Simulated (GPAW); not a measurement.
Crystal: ZrB.

```
Zr B
1.0
     3.30629    0.00000    0.00000
     0.00000    3.35484    0.00000
     0.00000    0.00000    2.94334
Zr B
1 1
Direct
  0.00000 0.50000 0.14302
  0.50000 0.00000 0.76847
```

The cell was built by a generator and needn't be a form met in nature.

Program: GPAW 26.7.0. Alike in all runs: task band structure; cell as given; cutoff (eV) 800; smearing fermi-dirac 0.05 eV.

Task: Order these runs on this cell by their pressure, lowest first.
A. level PW91; potentials or basis PAW data sets generated in the run's folder for this functional, pw; spin off; k mesh 7 × 7 × 8; band points 100
B. level BLYP; potentials or basis PAW data sets generated in the run's folder for this functional, pw; spin off; k mesh 7 × 7 × 8; band points 100; eigensolver davidson
C. level AM05; potentials or basis PAW data sets generated in the run's folder for this functional, pw; spin off; k mesh 7 × 7 × 8; band points 100
D. level RPBE; potentials or basis the program's PAW data sets (release 1.2.1) made for this functional, pw; spin off; k mesh 7 × 7 × 8; band points 100
E. level LDA; potentials or basis the program's PAW data sets (release 1.2.1) made for this functional, pw; spin SOC, no magnetisation; k mesh 8 × 8 × 9; band points 80; spin axis theta (degrees) 90; spin axis phi (degrees) 45; soc after scf second variation

Result: E (-22.7 GPa), C (-20.3 GPa), A (-16.5 GPa), D (-14.2 GPa), B (-11.9 GPa).

Caveats: spin-orbit coupling was added after a scalar SCF, so levels and gaps hold it while energy, forces, pressure and moments don't (some runs).

Runs at the PBE level aren't shown here.

Wall-clock times with 2 atoms in the input: RPBE band structure, 77 s; BLYP band structure, 77 s; PW91 band structure, 78 s; AM05 band structure, 80 s; LDA band structure, 85 s. They ran on one thread of Arm Neoverse V1. Each time covers all that its run computed. The hosts were shared with other jobs, which can slow a run.
